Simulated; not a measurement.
The cell was built from the rocksalt type and relaxed in the same program, and has space group Fm-3m; it needn't be a known or the stable phase.

Input and log of a run on SbRu: DFT, PBE, all-electron PAW with datasets made for the crystal, scalar-relativistic.

Command: `dft run input.yaml --threads 1 --pin off --max-ram 2048MiB --backend cpu --events-out ev --progress --plain --runs-dir out` The run took 24 s on 1 thread of Arm Neoverse V1 (shared host), peak memory 0.63 GiB.

```yaml
crystal:
  lattice:
    - [0.0, 2.6942462634, 2.6942462634]
    - [2.6942462634, 0.0, 2.6942462634]
    - [2.6942462634, 2.6942462634, 0.0]
  atoms:
    - { symbol: Ru, position: [0.0, 0.0, 0.0] }
    - { symbol: Sb, position: [0.5, 0.5, 0.5] }
kpoints:
  mp_grid: { grid: [12, 12, 12] }
  band_path:
    path:
      - [0.0, 0.0, 0.0]
      - [0.5, 0.0, 0.5]
      - [0.625, 0.25, 0.625]
      - [0.375, 0.375, 0.75]
      - [0.0, 0.0, 0.0]
      - [0.5, 0.5, 0.5]
      - [0.5, 0.25, 0.75]
      - [0.5, 0.0, 0.5]
    npoints: 8
scf:
  occupations: { method: fermi_dirac, width: 0.08 }
hamiltonian:
  xc: pbe
  pseudopotentials: { kind: all_electron, datasets: crystal }
output:
  forces: true
  stress: true
  eigenvalues: true
  efg: { contact_densities: true }
```

The log:

```
hamiltonian.pseudopotentials.datasets: crystal makes datasets for this crystal and solves the spheres of its atoms anew in each pass: cutoff 260.0 eV, the density's 1040.0 eV; for an error of 0.50 meV an atom under PBE, 1.0 meV for the cell; an energy difference from a run of another recipe may be off by several times the error for the cell, under r2SCAN by more, where some 0.1 meV an atom stays at smaller errors; Ru in spheres of 1.339 Å, 16 of its electrons in bands; Sb in spheres of 1.349 Å, 15 of its electrons in bands, 8 on its site; only band paths and densities of states list, in semicore columns, the levels of the semicore shells that are solved separately: 4s of Sb, 4p of Sb
Ru, Sb: output.efg is read without spin–orbit coupling, which moves field gradients at and beside such atoms by some per cent and up to a factor of two; PAW files take it under magnetization.noncollinear and magnetization.spin_orbit
Engine: dft
Pseudopotentials: kind: all_electron
Pseudopotential: Ru, paw, valence charge 16, recommended cutoff 260 eV (normal), Koelling and Harmon's equation, gaussian nucleus
Pseudopotential: Sb, paw, valence charge 23, recommended cutoff 260 eV (normal), Koelling and Harmon's equation, gaussian nucleus
Functional definition: PBE
  parameter kappa = 0.804
  parameter beta = 0.06672455060314922
  exchange = pbe_x(kappa = kappa, mu = beta*pi^2/3)
  correlation = pbe_c(beta = beta)
Crystal: 2 atoms, lattice volume = 39.115 Å³
Basis set: ecut = 260 eV, 339 PW (Γ), exchange–correlation on 48×48×48 points (8 copies of the dense FFT grid, shifted against one another)
Bands: 20, of which v1, the nominal top of the filled ones, is band 16 counted from 1 (15 counted from 0)
Symmetry: 48 space group operations
Space group: Fm-3m (ITA 225), of the structure as read, at distance tolerance 3.4e-5 Å
k-points: 72 of 1728
Non-local potential: Ru, projectors of the file, l = 0: 2, l = 1: 2, l = 2: 2
Non-local potential: Sb, projectors of the file, l = 0: 1, l = 1: 1, l = 2: 2
PAW form: soft (Blöchl's): semilocal exchange-correlation on the pseudo side does not see the compensation charge
PAW one-centre angular grid: Ru, 590 points (default); XC on its mesh's 1871 points in the sphere
PAW one-centre angular grid: Sb, 590 points (default); XC on its mesh's 1857 points in the sphere
Initial density: superposition of atomic densities (neutral atoms: chi_scale 0, normalization atom)
Initial wavefunctions: pseudopotential atomic-orbital guess
Functional: x = pbe(κ = 0.804, μ = 0.2195149727645171), c = pbe(β = 0.06672455060314922)
iter 1 solved again at ethr=1.79e-3 eV; its pass at ethr=1.00e-1 eV (dr2=5.56e-1 eV) is discarded
SCF iter   1: F=—  HF=-299662.673862 eV  |F-HF|=—  |Δ(HF+E_count)|=         —  Δρ=4.31e-2  dr2=5.97e-1  ethr=1.79e-3  ⟨swp⟩=3.2  Hψ=7351  notcnv=0
preconditioner: auto → Kerker (q_TF=auto, 2.625 Å⁻¹)  [metal: Δε(μ)=0.004 eV  Ē_g=7.923 eV  σ=0.080 eV  W_gap=0.01  n_scr=14 (ndim 8)  ℏωp=21.4 eV  f_vac=0.000  D(μ)=2.74/eV (n_scr^D=26)]
SCF iter   2: F=—  HF=-299662.580822 eV  |F-HF|=—  |Δ(HF+E_count)|=   9.30e-2  Δρ=1.90e-2  dr2=1.03e-1  ethr=1.79e-3  ⟨swp⟩=2.4  Hψ=2929  notcnv=0
SCF iter   3: F=—  HF=-299662.571612 eV  |F-HF|=—  |Δ(HF+E_count)|=   9.21e-3  Δρ=6.25e-3  dr2=1.79e-2  ethr=3.32e-4  ⟨swp⟩=2.6  Hψ=2943  notcnv=0  defer=1
SCF iter   4: F=—  HF=-299662.569844 eV  |F-HF|=—  |Δ(HF+E_count)|=   1.77e-3  Δρ=5.21e-3  dr2=1.87e-2  ethr=5.76e-5  ⟨swp⟩=3.0  Hψ=3591  notcnv=0
SCF iter   5: F=—  HF=-299662.568111 eV  |F-HF|=—  |Δ(HF+E_count)|=   1.73e-3  Δρ=5.64e-3  dr2=1.58e-2  ethr=5.76e-5  ⟨swp⟩=3.0  Hψ=3357  notcnv=0
iter 6 solved again at ethr=1.01e-6 eV; its pass at ethr=5.10e-5 eV (dr2=3.13e-4 eV) is discarded
SCF iter   6: F=—  HF=-299662.567131 eV  |F-HF|=—  |Δ(HF+E_count)|=   9.80e-4  Δρ=7.52e-4  dr2=3.53e-4  ethr=1.01e-6  ⟨swp⟩=2.9  Hψ=5932  notcnv=0
SCF iter   7: F=—  HF=-299662.567319 eV  |F-HF|=—  |Δ(HF+E_count)|=   1.88e-4  Δρ=1.17e-4  dr2=7.95e-6  ethr=1.01e-6  ⟨swp⟩=3.0  Hψ=3356  notcnv=0
SCF iter   8: F=—  HF=-299662.567309 eV  |F-HF|=—  |Δ(HF+E_count)|=   1.04e-5  Δρ=1.08e-4  dr2=7.07e-6  ethr=2.56e-8  ⟨swp⟩=3.0  Hψ=2912  notcnv=0
SCF iter   9: F=—  HF=-299662.567308 eV  |F-HF|=—  |Δ(HF+E_count)|=   6.25e-7  Δρ=5.79e-5  dr2=1.39e-6  ethr=2.28e-8  ⟨swp⟩=3.0  Hψ=2923  notcnv=0
SCF iter  10: F=—  HF=-299662.567308 eV  |F-HF|=—  |Δ(HF+E_count)|=   1.12e-7  Δρ=9.93e-6  dr2=6.44e-8  ethr=4.48e-9  ⟨swp⟩=3.0  Hψ=2838  notcnv=0
SCF iter  11: F=-299662.567308 eV  HF=-299662.567308 eV  |F-HF|=4.07e-10  |Δ(HF+E_count)|=  5.82e-11  Δρ=4.02e-6  dr2=5.71e-9  ethr=2.08e-10  ⟨swp⟩=3.0  Hψ=2931  notcnv=0
SCF 1 converged in 11 iterations: F = -299662.567304 eV  dr2 = 5.71e-9
  Residual-converged pass: ⟨swp⟩=2.9  Hψ=2720  notcnv=0  max |occ|·‖R‖ = 5.3e-6 eV (tolerance 5.3e-6 eV)  dr2=5.63e-9  dr2_onsite=1.33e-9  max |Δocc| = 9.4e-11
  greatest PAW one-centre occupation: 0.998 electrons in one spin orbital (limit 2), on the Ru atom at site 0 (counted from 0), in its partial waves of l = 0
NSCF: frozen V_eff on 57 k-points
SCF converged after 11 iterations
Free energy (F): -299662.567304 eV
Harris-Foulkes:  -299662.567304 eV  (|F-HF|=4.07e-10)
Internal energy: -299662.514382 eV  (E = F + TS)
E sigma→0 (E₀):  -299662.540843 eV
Entropy (-TS):   -0.052923 eV (-26.461 meV/atom)
Past the cutoff: the bands carry plane waves up to 1.75 times it, of which those up to 1.5 times it add -0.000414 eV an atom, each by itself; the spheres take 0.000566 eV an atom off the energy for waves past 1.75 times it
By the cutoff:   a pressure is off by up to 0.010 GPa (1.2 times the spheres' own share and the shells' term, over an atom's volume, and 0.004 GPa: a bound that held against runs at twice the plane waves)
Past the cutoffs: a stress includes 0.0027 GPa for waves and charges beyond them, in addition to the slope of what the spheres take
In the spheres:  the bands' charges fall short by 6.0e-7 e at most (sound up to 1e-3), those of shells solved beside the bands by 1.3e-8 e (sound up to 5e-4)
Fermi energy:    18.744301 eV
--- Per-component energies (eV) ---
  The terms above E_closure are by the made datasets' own strengths, without shells solved beside the bands.
--- Forces (eV/Å), atoms counted from 1 ---
  atom   1  Ru    -0.00000000     0.00000000    -0.00000000
  atom   2  Sb     0.00000000    -0.00000000    -0.00000000
  max |Σ_I F_I| component: 2.64e-29 eV/Å
--- Stress (GPa, compression-positive) ---
        0.026935      -0.000000       0.000000
        0.000000       0.026935       0.000000
        0.000000      -0.000000       0.026935
  P = ⅓ Tr σ = 0.0269 GPa (0.269 kbar)
  It holds what live shells' own plane waves past their cutoff add
--- PAW observables at the nuclei: V_zz in 10²¹ V/m², potentials from the cell's mean, atoms counted from 1 ---
  atom   1  Ru V_zz =    -0.000000   η = 0.0000   by run symmetry: forbidden
            electrostatic potential = -6799.592610 V   contact ρ = 719489.735760 e/Å³
  atom   2  Sb V_zz =    +0.000000   η = 0.0000   by run symmetry: forbidden
            electrostatic potential = -8415.876279 V   contact ρ = 1349936.356498 e/Å³
--- Band table (eV; the first three rows and the last of 72) ---
  k-point 0: bands = ["-53.1511", "-23.2244", "-23.2244", "-23.2244", "-10.4659", "-10.4659", "-10.4204", "-10.4204", "-10.4204", "6.6940", "16.8796", "16.8796", "16.8796", "17.1085", "17.1085", "20.4954", "20.4954", "20.4954", "26.1622"]
  k-point 1: bands = ["-53.1510", "-23.2263", "-23.2249", "-23.2249", "-10.4642", "-10.4642", "-10.4199", "-10.4194", "-10.4194", "6.8016", "16.7057", "16.7975", "16.7975", "17.0051", "17.0051", "20.0839", "20.8270", "20.8270", "26.5644"]
  k-point 2: bands = ["-53.1508", "-23.2316", "-23.2264", "-23.2264", "-10.4596", "-10.4596", "-10.4184", "-10.4165", "-10.4165", "7.1189", "16.1285", "16.3128", "16.3128", "17.1310", "17.1310", "19.3608", "21.6013", "21.6013", "26.1617"]
  k-point 71: bands = ["-53.1494", "-23.2418", "-23.2418", "-23.2384", "-10.4629", "-10.4429", "-10.4108", "-10.4108", "-10.3928", "9.3439", "14.6900", "14.6900", "14.8851", "18.3087", "18.4476", "18.4476", "18.8601", "19.4782", "27.4872"]
```

Spin polarisation is left out, and whether a magnetic state lies lower isn't shown here.
